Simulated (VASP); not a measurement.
# PbS: two structures compared in the RPA: rocksalt and caesium chloride

PbS, Fm-3m (no. 225), 2 atoms in the cell. PBE, RPA total energies; PAW potentials Pb_d_GW, S_GW (PBE set).

## Input

INCAR.step1:
```
SYSTEM = PbS
ISMEAR = 0
SIGMA = 0.05
EDIFF = 1E-7
PREC = Accurate
LASPH = .TRUE.
LREAL = .FALSE.
LCHARG = .FALSE.
ENCUT = 405
GGA = PE
IBRION = 2
NSW = 40
ISIF = 3
EDIFFG = -0.003
LWAVE = .FALSE.
```

INCAR.step3:
```
SYSTEM = PbS
ISMEAR = 0
SIGMA = 0.05
EDIFF = 1E-8
PREC = Accurate
LASPH = .TRUE.
LREAL = .FALSE.
LCHARG = .FALSE.
ENCUT = 300
GGA = PE
LWAVE = .TRUE.
ALGO = Normal
KPAR = 4
```

INCAR.step4:
```
SYSTEM = PbS
ISMEAR = 0
SIGMA = 0.05
EDIFF = 1E-8
PREC = Accurate
LASPH = .TRUE.
LREAL = .FALSE.
LCHARG = .FALSE.
ENCUT = 300
GGA = PE
ALGO = Eigenval
NELM = 1
LWAVE = .FALSE.
PRECFOCK = Fast
LHFCALC = .TRUE.
AEXX = 1.0
ALDAC = 0.0
AGGAC = 0.0
HFRCUT = -1
KPAR = 4
```

INCAR.step5:
```
SYSTEM = PbS
ISMEAR = 0
SIGMA = 0.05
EDIFF = 1E-8
PREC = Accurate
LASPH = .TRUE.
LREAL = .FALSE.
LCHARG = .FALSE.
ENCUT = 300
GGA = PE
ALGO = ACFDT
NOMEGA = 12
LWAVE = .FALSE.
PRECFOCK = Fast
ESF_SPLINES = .TRUE.
```

KPOINTS.step1:
```
k-points
0
Gamma
  10 10 10
```

KPOINTS.step2:
```
k-points
0
Gamma
  9 9 9
```

KPOINTS.step3:
```
k-points
0
Gamma
  6 6 6
```

KPOINTS.step5:
```
k-points
0
Gamma
  5 5 5
```

KPOINTS.step8:
```
k-points
0
Gamma
  4 4 4
```

POSCAR.step1:
```
PbS
1.0
    0.0000000000      2.9657500000      2.9657500000
    2.9657500000      0.0000000000      2.9657500000
    2.9657500000      2.9657500000      0.0000000000
Pb S
1 1
Direct
    0.0000000000      0.0000000000      0.0000000000
    0.5000000000      0.5000000000      0.5000000000
```

POSCAR.step2:
```
PbS
1.0
    3.6910378821      0.0000000000      0.0000000000
    0.0000000000      3.6910378821      0.0000000000
    0.0000000000      0.0000000000      3.6910378821
Pb S
1 1
Direct
    0.0000000000      0.0000000000      0.0000000000
    0.5000000000      0.5000000000      0.5000000000
```

Commands (each step's output is kept before the next begins):
```
cat potpaw_PBE.64/Pb_d_GW/POTCAR potpaw_PBE.64/S_GW/POTCAR > POTCAR
cp INCAR.step1 INCAR
cp KPOINTS.step1 KPOINTS
cp POSCAR.step1 POSCAR
mpirun -np 4 vasp_std > vasp.out
cp CONTCAR CONTCAR.first
rm WAVECAR CHG
cp KPOINTS.step2 KPOINTS
cp POSCAR.step2 POSCAR
mpirun -np 4 vasp_std > vasp.out
cp CONTCAR CONTCAR.second
rm WAVECAR CHG
cp CONTCAR.first POSCAR
cp INCAR.step3 INCAR
cp KPOINTS.step3 KPOINTS
mpirun -np 4 vasp_std > vasp.out
cp CONTCAR.first POSCAR
cp INCAR.step4 INCAR
mpirun -np 4 vasp_std > vasp.out
rm WAVECAR CHG
cp CONTCAR.first POSCAR
cp INCAR.step5 INCAR
cp KPOINTS.step5 KPOINTS
mpirun -np 4 vasp_std > vasp.out
rm WAVECAR CHG
cp CONTCAR.second POSCAR
cp INCAR.step3 INCAR
cp KPOINTS.step3 KPOINTS
mpirun -np 4 vasp_std > vasp.out
cp CONTCAR.second POSCAR
cp INCAR.step4 INCAR
mpirun -np 4 vasp_std > vasp.out
rm WAVECAR CHG
cp CONTCAR.second POSCAR
cp INCAR.step5 INCAR
cp KPOINTS.step8 KPOINTS
mpirun -np 4 vasp_std > vasp.out
```

## Result

- RPA energy difference (meV/atom): 234.6

Energy of caesium chloride less rocksalt, each relaxed in PBE:

| Method | meV/atom |
|---|---|
| PBE | 257.8 |
| Exact exchange, no correlation | 477.9 |
| RPA | 234.6 |

VASP 6.6.1 took 2735 s on 4 cores (AMD EPYC 7R43 (Zen 3)), a shared host.
